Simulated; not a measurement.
# Gd2SO2 (Ce2O2S type): equation of state

The task here is to estimate one member of a computed series from the others.

Method: DFT HSE06, scalar-relativistic, plane waves, PAW.

### The starting structure

Symmetry: P-3m1, No. 164, trigonal system. The conventional cell has a = 3.853 Å, b = 3.853 Å, c = 6.663 Å, α = 90.00°, β = 90.00°, γ = 120.00°. Gd (site symmetry 3m) has 4 O at 2.30 to 2.32 Å and 3 S at 2.91 Å as nearest neighbours. Around O (site symmetry 3m) lie 4 Gd at 2.30 to 2.32 Å. S (site symmetry -3m) has 6 Gd at 2.91 Å as nearest neighbours.

Structure file:

```
CELL_PARAMETERS angstrom
3.85289 0.00000 0.00000
-1.92644 3.33670 0.00000
0.00000 0.00000 6.66276
ATOMIC_POSITIONS crystal
Gd 0.33333 0.66667 0.28110
Gd 0.66667 0.33333 0.71890
O 0.33333 0.66667 0.62954
O 0.66667 0.33333 0.37046
S 0.00000 0.00000 0.00000
```

An earlier run at HSE06 left this cell at 17.131 Å³/atom and 0.00 GPa (6×6×4 mesh).

Volume factors to run: 0.980, 1.020, 0.960, 1.040.

The first run:

input.yaml

```yaml
crystal:
  lattice:
    - [3.827029528, 0.0, 0.0]
    - [-1.913514764, 3.3143047923, 0.0]
    - [0.0, 0.0, 6.6180377812]
  atoms:
    - { symbol: Gd, position: [0.3333333333, 0.6666666667, 0.2811036505], spin: 7.56 }
    - { symbol: Gd, position: [0.6666666667, 0.3333333333, 0.7188963495], spin: 7.56 }
    - { symbol: O, position: [0.3333333333, 0.6666666667, 0.6295361012] }
    - { symbol: O, position: [0.6666666667, 0.3333333333, 0.3704638988] }
    - { symbol: S, position: [0.0, 0.0, 0.0] }
basis:
  ecutwfc: 420
  ecutrho_ratio: 4
kpoints:
  mp_grid: { grid: [6, 6, 4] }
hamiltonian:
  xc: pbe
  hubbard:
    sites:
      - { species: Gd, l: f, u_eff: 6.0, starting_ns: start.occupation_matrices }
    ns_hold: { iters: 6 }
scf:
  occupations: { method: gaussian, width: 0.05 }
  lower_state_search: "off"
output:
  forces: true
  stress: true
  eigenvalues: true
  populations: true
  hubbard: { sites: [{ species: Gd, l: f }] }
magnetization:
  spin_polarized: true
```

The open shells start from the occupation matrices of the run at the neighbouring geometry (file start.occupation_matrices).

Command:

```console
dft run input.yaml --threads 4 --pin off --max-ram 8192MiB --backend cpu --events-out ev --progress --plain --runs-dir out
```

Steps of the session up to this table: A PBE+U start for the hybrid; Scaling the volume by 0.980; At 1.020 of the relaxed volume; Volume × 0.960; At 1.040 of the relaxed volume.

One table of the session follows, with a row left open; its other results are not shown here.

| volume (Å³/atom) | energy (meV/atom) | pressure (GPa) | gap (eV) | moment of atom 1 (μB) |
| --- | --- | --- | --- | --- |
| 16.446 | 11.81 | 5.72 | 3.77 | 6.86 |
| 16.789 | ? | ? | ? | ? |
| 17.131 | 0.00 | 0.00 | 3.81 | 6.88 |
| 17.474 | 2.66 | -2.45 | 3.82 | 6.88 |
| 17.816 | 10.29 | -4.66 | 3.83 | 6.89 |

Q: Estimate the row for volume (Å³/atom) = 16.789 from the others.

Worked estimate for «energy (meV/atom)». A straight line through the neighbours (16.446, 11.81) and (17.131, 0.00) gives 11.81 + (0.00 − 11.81) × (16.789 − 16.446) / (17.131 − 16.446) = 5.90; a parabola fitted to 3 rows on both sides gives 3.04.

**Answer.** energy (meV/atom): 2.81; pressure (GPa): 2.71; gap (eV): 3.79; moment of atom 1 (μB): 6.87. In «energy (meV/atom)» the line misses by +3.09 and the parabola by +0.23.

volume (Å³/atom), energy (meV/atom) and a bar:
```
    16.45       11.8 ##############################
    16.79        2.8 #######
    17.13        0.0 
    17.47        2.7 #######
    17.82       10.3 ##########################
```

Limits of these values: The program warned that the SCF threshold is loose for the stress of this hybrid run. Warnings in the runs' records: stability check not made, stress scf threshold loose, stress exchange threshold loose.

Wall-clock times with 5 atoms in the input, where recorded: PBE+U single point (4 runs), 6.8 to 7.7 s each; HSE06 single point (5 runs), 2 to 17 min each. They ran on 4 threads of Arm Neoverse V1. The times give a sense of scale, and aren't a controlled comparison. The hosts were shared, so the times are rough. The program was a development build.
